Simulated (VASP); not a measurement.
# WS2 in VASP: single point with PBEsol+D3(BJ)

Aim: the single point of WS2 with PBEsol+D3(BJ).

Everything below comes from runs of VASP 6.6.1. Logs are shortened: lines on timing, memory, paths and dates and some standing lists are left out, and cuts for length are marked.

## (1) The structure

The cell holds a slab with vacuum, 3 atoms: a = 3.124 Å, b = 3.124 Å, c = 21.340 Å, α = 90.00°, β = 90.00°, γ = 120.00°.

The cell was built by a generator and needn't be a form met in nature.

## (2) Single point, PBEsol+D3(BJ)

INCAR reads:

```
SYSTEM = WS2
PREC = Accurate
ENCUT = 520
EDIFF = 1E-6
ISMEAR = 0
SIGMA = 0.04
LREAL = .False.
LASPH = .True.
NELM = 100
ALGO = Fast
ISIF = 2
LWAVE = .False.
LCHARG = .False.
LDIPOL = .True.
IDIPOL = 3
DIPOL = 0.5 0.5 0.429
GGA = PS
IVDW = 12
NBANDS = 20
```

KPOINTS reads:

```
Automatic mesh
0
Gamma
  12 12 1
  0 0 0
```

POSCAR reads:

```
WS2
1.0
    3.1236314886      0.0000000000      0.0000000000
   -1.5618157443      2.7051442212      0.0000000000
    0.0000000000      0.0000000000     21.3400000000
S W
2 1
Direct
    0.6666666667      0.3333333333      0.3557965157
    0.6666666667      0.3333333333      0.5030961513
    0.3333333333      0.6666666667      0.4294865157
```

Potentials or basis: VASP PAW PBE potentials, release 64 (S, W_sv).

The run is started by

```bash
cat potpaw_PBE.64/S/POTCAR potpaw_PBE.64/W_sv/POTCAR > POTCAR
mpirun -np 1 vasp_std > vasp.out
```

OUTCAR:

```text
SYSTEM = WS2
   PREC = Accurate
   ENCUT = 520
   EDIFF = 1E-6
   ISMEAR = 0
   LREAL = .False.
   LASPH = .True.
   NELM = 100
   ISIF = 2
   GGA = PS
   IVDW = 12
 IVDW          = 12

 ion  position               nearest neighbor table
   1  0.667  0.333  0.356-   3 2.39   3 2.39   3 2.39
   2  0.667  0.333  0.503-   3 2.39   3 2.39   3 2.39
   3  0.333  0.667  0.429-   2 2.39   2 2.39   2 2.39   1 2.39   1 2.39   1 2.39

  LATTYP: Found a hexagonal cell.
 ALAT       =     3.1236314886
 C/A-ratio  =     6.8317918032

  Lattice vectors:

 A1 = (   3.1236314886,   0.0000000000,   0.0000000000)
 A2 = (  -1.5618157443,   2.7051442212,   0.0000000000)
 A3 = (   0.0000000000,   0.0000000000,  21.3400000000)

Analysis of symmetry for initial positions (statically):
=====================================================================
 Subroutine PRICEL returns:
 Original cell was already a primitive cell.

 Routine SETGRP: Setting up the symmetry group for a
 hexagonal supercell.

 Subroutine GETGRP returns: Found  6 space group operations
 (whereof  6 operations were pure point group operations)
 out of a pool of 24 trial point group operations.

The static configuration has the point symmetry C_3v.

Analysis of symmetry for dynamics (positions and initial velocities):
=====================================================================
 Subroutine PRICEL returns:
 Original cell was already a primitive cell.

 Routine SETGRP: Setting up the symmetry group for a
 hexagonal supercell.

 Subroutine GETGRP returns: Found  6 space group operations
 (whereof  6 operations were pure point group operations)
 out of a pool of 24 trial point group operations.

The dynamic configuration has the point symmetry C_3v.

 Subroutine INISYM returns: Found  6 space group operations
 (whereof  6 operations are pure point group operations),
 and found     1 'primitive' translations

----------------------------------------------------------------------------------------

                                     Primitive cell

  volume of cell :     180.3203

  direct lattice vectors                    reciprocal lattice vectors
     3.123631489  0.000000000  0.000000000     0.320140197  0.184833029  0.000000000
    -1.561815744  2.705144221  0.000000000     0.000000000  0.369666058  0.000000000
     0.000000000  0.000000000 21.340000000     0.000000000  0.000000000  0.046860356

  length of vectors
     3.123631489  3.123631489 21.340000000     0.369666058  0.369666058  0.046860356

  position of ions in fractional coordinates (direct lattice)
     0.666666667  0.333333333  0.355796516
     0.666666667  0.333333333  0.503096151
     0.333333333  0.666666667  0.429486516

  ion indices of the primitive-cell ions
   primitive index   ion index
                 1           1
                 2           2
                 3           3

----------------------------------------------------------------------------------------

 KPOINTS: Automatic mesh

Automatic generation of k-mesh.
 Grid dimensions read from file:
 generate k-points for:   12   12    1

 Generating k-lattice:

  Cartesian coordinates                     Fractional coordinates (reciprocal lattice)
     0.026678350  0.015402752  0.000000000     0.083333333 -0.000000000  0.000000000
     0.000000000  0.030805505  0.000000000     0.000000000  0.083333333  0.000000000
     0.000000000  0.000000000  0.046860356     0.000000000  0.000000000  1.000000000

  Length of vectors
     0.030805505  0.030805505  0.046860356

  Shift w.r.t. Gamma in fractional coordinates (k-lattice)
     0.000000000  0.000000000  0.000000000

 Subroutine IBZKPT returns following result:
 ===========================================

 Found     19 irreducible k-points:

 Following reciprocal coordinates:
            Coordinates               Weight
  0.000000  0.000000  0.000000      1.000000
  0.083333 -0.000000  0.000000      6.000000
  0.166667  0.000000  0.000000      6.000000
  0.250000 -0.000000  0.000000      6.000000
  0.333333 -0.000000  0.000000      6.000000
  0.416667  0.000000  0.000000      6.000000
[... 11 lines left out ...]
  0.333333  0.250000  0.000000     12.000000
  0.333333  0.333333  0.000000      2.000000
   k-points           NKPTS =     19   k-points in BZ     NKDIM =     19   number of bands    NBANDS=     20
   number of dos      NEDOS =    301   number of ions     NIONS =      3
   total plane-waves  NPLWV =  92160
   dimension x,y,z NGX =    24 NGY =   24 NGZ =  160
   dimension x,y,z NGXF=    48 NGYF=   48 NGZF=  320
   ions per type =               2   1
   NGX,Y,Z   is equivalent  to a cutoff of  12.77, 12.77, 12.46 a.u.
   NGXF,Y,Z  is equivalent  to a cutoff of  25.55, 25.55, 24.93 a.u.
 SYSTEM =  WS2
   PREC   = accura    normal or accurate (medium, high low for compatibility)
   ISTART =      0    job   : 0-new  1-cont  2-samecut
   ICHARG =      2    charge: 1-file 2-atom 10-const
   ISPIN  =      1    spin polarized calculation?
   LNONCOLLINEAR =      F non collinear calculations
   LSORBIT =      F    spin-orbit coupling
   LASPH  =      T    aspherical Exc in radial PAW
   ENCUT  =  520.0 eV  38.22 Ry    6.18 a.u.   5.81  5.81 39.68*2*pi/ulx,y,z
   NELM   =    100;   NELMIN=  2; NELMDL= -5     # of ELM steps
   EDIFF  = 0.1E-05   stopping-criterion for ELM
   LREAL  =      F    real-space projection
   EDIFFG = 0.1E-04   stopping-criterion for IOM
   NSW    =      0    number of steps for IOM
   IBRION =     -1    ionic relax: 0-MD 1-quasi-New 2-CG
   NFREE  =      0    steps in history (QN), initial steepest desc. (CG)
   ISIF   =      2    stress and relaxation
   ISYM   =      2    0-nonsym 1-usesym 2-fastsym
   POTIM  = 0.5000    time-step for ionic-motion
   TEBEG  =    0.0;   TEEND  =   0.0 temperature during run
   PSTRESS=    0.0 pullay stress
   NELECT =      26.0000    total number of electrons
   NUPDOWN=      -1.0000    fix difference up-down
   EMIN   =  10.00;   EMAX   =-10.00  energy-range for DOS
   EFERMI =   0.00;   METHOD = LEGACY
   ISMEAR =     0;   SIGMA  =   0.04  broadening in eV -4-tet -1-fermi 0-gaus
   EFERMI_NEDOS =   21; number of points for ismear=-14 and -15
   IALGO  =     68    algorithm
   IMIX   =      4    mixing-type and parameters
     AMIX     =   0.40;   BMIX     =  1.00
     AMIX_MAG =   1.60;   BMIX_MAG =  1.00
  volume/ion in A,a.u.               =      60.11       405.62
  Fermi-wavevector in a.u.,A,eV,Ry     =   0.858455  1.622245 10.026755  0.736946
  Thomas-Fermi vector in A             =   1.975663
   LORBIT       =      0    0 simple, 1 ext, 2 COOP (PROOUT), +10 PAW based schemes
   GGA     = PS    functional components
   LHFCALC =     F    Hartree Fock is set to
   AEXX    =    0.0000 exact exchange contribution
   IVDW    =    12    specifies the selected vdW correction
   LEPSILON=     F    determine dielectric tensor
   LRPA    =     F    only Hartree local field effects (RPA)
 non-spin polarized calculation
 RMM-DIIS sequential band-by-band and
 Gauss-broadening in eV      SIGMA  =   0.04
  energy-cutoff  :      520.00
  volume of cell :      180.32
 maximum number of plane-waves:      4896
 NGX is ok and might be reduce to    24
   NGX = 11   NGY = 11   NGZ = 79

 dipolmoment           0.000000      0.000000     -0.000076 electrons x Angstroem

 number of electron      26.0000000 magnetization

 dipolmoment           0.000000      0.000000      0.000045 electrons x Angstroem

 Free energy of the ion-electron system (eV)
  ---------------------------------------------------
  ext. energy  EPLUGINS =         0.00000000
  ---------------------------------------------------
  free energy    TOTEN  =       -25.24263196 eV

  energy without entropy =      -25.24263196  energy(sigma->0) =      -25.24263196

 E-fermi :  -1.8246     XC(G=0):  -3.7089

 val. band max:       -2.0151732725   @ k =   0.3333   0.3333   0.0000
 cond. band min:      -0.0211655355   @ k =   0.1667   0.1667   0.0000
 fundamental gap:      1.9940077370
 Fermi energy:        -1.8245950600

 k-point     1 :       0.0000    0.0000    0.0000
  band No.  band energies     occupation
      1     -75.8917      2.00000
      2     -40.1902      2.00000
      3     -39.9688      2.00000
      4     -39.9688      2.00000
      5     -16.9887      2.00000
      6     -15.2912      2.00000
[... 12 lines left out ...]
     19       3.4006      0.00000
     20       3.6680      0.00000

 k-point     2 :       0.0833   -0.0000    0.0000
  band No.  band energies     occupation
      1     -75.8902      2.00000
      2     -40.1850      2.00000
      3     -39.9970      2.00000
      4     -39.9753      2.00000
      5     -16.8641      2.00000
      6     -15.2447      2.00000
[... 12 lines left out ...]
     19       3.5444      0.00000
     20       4.0392      0.00000

 k-point     3 :       0.1667    0.0000    0.0000
  band No.  band energies     occupation
      1     -75.8861      2.00000
      2     -40.1710      2.00000
      3     -40.0734      2.00000
      4     -39.9930      2.00000
      5     -16.5089      2.00000
      6     -15.1121      2.00000
[... 12 lines left out ...]
     19       3.9609      0.00000
     20       4.5974      0.00000

 k-point     4 :       0.2500   -0.0000    0.0000
  band No.  band energies     occupation
      1     -75.8806      2.00000
      2     -40.1762      2.00000
      3     -40.1518      2.00000
      4     -40.0171      2.00000
      5     -15.9787      2.00000
      6     -14.9164      2.00000
[... 12 lines left out ...]
     19       4.5986      0.00000
     20       5.1525      0.00000

 k-point     5 :       0.3333   -0.0000    0.0000
  band No.  band energies     occupation
      1     -75.8751      2.00000
      2     -40.2773      2.00000
      3     -40.1325      2.00000
      4     -40.0410      2.00000
      5     -15.3730      2.00000
      6     -14.6997      2.00000
[... 12 lines left out ...]
     19       5.2392      0.00000
     20       5.4454      0.00000

 k-point     6 :       0.4167    0.0000    0.0000
  band No.  band energies     occupation
      1     -75.8710      2.00000
      2     -40.3502      2.00000
      3     -40.1184      2.00000
      4     -40.0585      2.00000
      5     -14.8539      2.00000
      6     -14.5239      2.00000
[... 12 lines left out ...]
     19       5.4922      0.00000
     20       5.7197      0.00000

 k-point     7 :       0.5000   -0.0000    0.0000
  band No.  band energies     occupation
      1     -75.8695      2.00000
      2     -40.3767      2.00000
      3     -40.1132      2.00000
      4     -40.0649      2.00000
      5     -14.6396      2.00000
      6     -14.4551      2.00000
[... 12 lines left out ...]
     19       5.6127      0.00000
     20       5.9487      0.00000
[... 162 lines left out ...]
 k-point    15 :       0.3333    0.1667    0.0000
  band No.  band energies     occupation
      1     -75.8695      2.00000
      2     -40.3259      2.00000
      3     -40.1180      2.00000
      4     -40.1132      2.00000
      5     -14.6674      2.00000
      6     -14.4320      2.00000
[... 12 lines left out ...]
     19       6.3306      0.00000
     20       6.5270      0.00000

 k-point    16 :       0.4167    0.1667    0.0000
  band No.  band energies     occupation
      1     -75.8682      2.00000
      2     -40.3435      2.00000
      3     -40.1292      2.00000
      4     -40.1087      2.00000
      5     -14.4782      2.00000
      6     -14.3650      2.00000
[... 12 lines left out ...]
     19       6.7306      0.00000
     20       7.3402      0.00000

 k-point    17 :       0.2500    0.2500    0.0000
  band No.  band energies     occupation
      1     -75.8695      2.00000
      2     -40.3017      2.00000
      3     -40.1430      2.00000
      4     -40.1132      2.00000
      5     -14.6764      2.00000
      6     -14.4243      2.00000
[... 12 lines left out ...]
     19       6.1291      0.00000
     20       6.5614      0.00000

 k-point    18 :       0.3333    0.2500    0.0000
  band No.  band energies     occupation
      1     -75.8675      2.00000
      2     -40.3065      2.00000
      3     -40.1841      2.00000
      4     -40.1061      2.00000
      5     -14.3848      2.00000
      6     -14.3093      2.00000
[... 12 lines left out ...]
     19       5.8627      0.00000
     20       7.1921      0.00000

 k-point    19 :       0.3333    0.3333    0.0000
  band No.  band energies     occupation
      1     -75.8667      2.00000
      2     -40.2737      2.00000
      3     -40.2340      2.00000
      4     -40.1035      2.00000
      5     -14.2786      2.00000
      6     -14.2597      2.00000
[... 12 lines left out ...]
     19       5.2520      0.00000
     20       7.3687      0.00000

------------------------ aborting loop because EDIFF is reached ----------------------------------------

 vacuum level on the upper side and lower side of the slab       (xc-potential included)        -0.183        -0.200

 Edisp (eV)   -0.75751

 E8    (eV) :    -0.5102

  FORCE on cell =-STRESS in cart. coord.  units (eV):
  Direction    XX          YY          ZZ          XY          YZ          ZX
  --------------------------------------------------------------------------------------
  -------------------------------------------------------------------------------------
  Total       0.05941     0.05941     0.08902     0.00000    -0.00000    -0.00000
  in kB       0.52789     0.52789     0.79099     0.00000    -0.00000    -0.00000
  external pressure =        0.62 kB  Pullay stress =        0.00 kB

 VOLUME and BASIS-vectors are now :
 -----------------------------------------------------------------------------
  energy-cutoff  :      520.00
  volume of cell :      180.32
      direct lattice vectors                 reciprocal lattice vectors
     3.123631489  0.000000000  0.000000000     0.320140197  0.184833029  0.000000000
    -1.561815744  2.705144221  0.000000000     0.000000000  0.369666058  0.000000000
     0.000000000  0.000000000 21.340000000     0.000000000  0.000000000  0.046860356

 POSITION                                       TOTAL-FORCE (eV/Angst)
 -----------------------------------------------------------------------------------
      1.56182      0.90171      7.59270         0.000000      0.000000     -0.024106
      1.56182      0.90171     10.73607         0.000000     -0.000000      0.053534
     -0.00000      1.80343      9.16524        -0.000000      0.000000     -0.029428
 -----------------------------------------------------------------------------------
    total drift:                                0.000000     -0.000000      0.000192

  FREE ENERGIE OF THE ION-ELECTRON SYSTEM (eV)
  ---------------------------------------------------
  free  energy   TOTEN  =       -26.0001380128 eV

  energy  without entropy=      -26.0001380128  energy(sigma->0) =      -26.00013801

 vacuum level on the upper side and lower side of the slab         3.494         3.492
```

Wall time 94 s (1 thread of AMD EPYC 7R43 (Zen 3), shared host); peak memory 0.27 GiB.

Results:

```yaml
Free_energy: -26.0001 eV
Largest_force: 0.054 eV/Å
Band_gap_on_the_k_mesh: 1.99 eV, indirect (least direct gap 2.04 eV)
Dispersion_energy_per_atom: -0.253 eV
```

Forces in eV/Å, atoms in the order of the input:
```
S    0.000  0.000 -0.024
S    0.000  0.000  0.054
W    0.000  0.000 -0.029
```

Caveat: the PAW data sets were made with another functional, which shifts forces and pressure a little; spin-orbit coupling is left out, which moves the levels of the heavy elements.
